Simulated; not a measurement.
ScIn3N4 as one 8-atom ordering on the wurtzite lattice, 8 atoms and 70 valence electrons in a cell of about 122 Å³, was run 7 times in a PAW code, each time on 4 threads of Arm Neoverse V2, on a shared host. The times are single readings and vary with the host's load.

```
                  run  k mesh  irreducible k  cutoff (eV)  plane waves  bands  SCF iterations  wall time  peak host memory (GiB)
      relaxation, PBE   8×8×4             78          420         2455     43              56       80 s                    0.69
   relaxation, r2SCAN   8×8×4             78          500         3097     43              30       89 s                     1.1
           bands, PBE   8×8×6            114          420         2361     41               8       24 s                     0.8
 single point, r2SCAN   8×8×6            114          500         3097     41               8       40 s                     1.1
  single point, HSE06   4×4×4             24          420         2361     41              20    3.3 min                       3
single point, PBE+SOC   8×8×6            114          420         2361     82              11    2.9 min                     2.4
   single point, PBE0   4×4×4             24          420         2361     41              20    3.3 min                       3
```

The slowest run (single point, HSE06) took about 8 times as long as the quickest (bands, PBE).

Only the levels marked +SOC include spin-orbit coupling.
